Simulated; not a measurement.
Computed with DFT PBE, scalar-relativistic, plane waves, PAW. Settings: cutoff 420 eV, Γ-centred meshes spaced at most about 0.3 Å⁻¹, and about 0.25 Å⁻¹ or finer for metals (2π included), Gaussian smearing. Spin is collinear in cells that carry moments; the others ran without spin or lost their moments.

Each guess is relaxed in cell and atoms at zero pressure, on a coarse mesh first where it starts far from rest and then on a converged one. The steps can't lower the symmetry of the start, but it can rise. Energies are static (0 K, no zero-point motion).

Two unrelaxed guesses for Li4Mo:

A.

Space group P-3m1 (No. 164). a = 2.726 Å, b = 2.726 Å, c = 8.764 Å, α = 90.00°, β = 90.00°, γ = 120.00°
```csv
atom,site,symmetry,x,y,z
Li,2d,3m.,0.3333,0.6667,0.8659
Li,2d,3m.,0.3333,0.6667,0.3768
Mo,1a,-3m.,0.0000,0.0000,0.0000
```

B.

Space group P6mm (No. 183). a = 4.121 Å, b = 4.121 Å, c = 5.023 Å, α = 90.00°, β = 90.00°, γ = 120.00°
```json
{"atom": "Li", "site": "3c", "symmetry": "2mm", "x": "0.5000", "y": "0.0000", "z": "0.8724"}
{"atom": "Li", "site": "1a", "symmetry": "6mm", "x": "0.0000", "y": "0.0000", "z": "0.8154"}
{"atom": "Mo", "site": "1a", "symmetry": "6mm", "x": "0.0000", "y": "0.0000", "z": "0.2886"}
```

**Question.** Do they relax into the same structure? If not, which is lower?

**Answer.** No. A ends lower, by 0.87 eV/atom. A: P-3m1 at 11.3 Å³/atom → P-3m1 at 16.7 Å³/atom; B: P6mm at 14.8 Å³/atom → P6mm at 28.0 Å³/atom. Counting all near atoms (those within 1.25 times the shortest distance at each site; a plus sign parts nearer from farther groups; a slash parts the counts of unlike sites), the end of A has Li 12/6+6, Mo 12 and the end of B has Li 2+6/8, Mo 8. End of A. Conventional cell: a = 2.754 Å, c = 12.704 Å. Li on its first site has 6 Li at 2.75 Å, 3 Mo at 2.90 Å and 3 Li at 3.08 Å; Li on its second site has 6 Li at 2.75 Å and 6 Li at 3.03–3.08 Å; Mo is surrounded by 6 Mo at 2.75 Å and 6 Li at 2.90 Å. End of B. Conventional cell: a = 5.496 Å, c = 5.352 Å. Around Li on a site of symmetry 2mm lie 4 Li at 2.75 Å, 2 Mo at 3.01 Å and 2 Li at 3.08 Å; Li on a site of symmetry 6mm is surrounded by 2 Mo at 2.62–2.73 Å and 6 Li at 3.08 Å; Mo is surrounded by 2 Li at 2.62–2.73 Å and 6 Li at 3.01 Å.

Ends held by symmetry can be saddle points. Even the lowest of the cells shown lies +0.22 eV/atom against the elements. Another magnetic order may lie lower. Some structure types and database cells were kept out of the candidates from the start, so a known form may be missing.
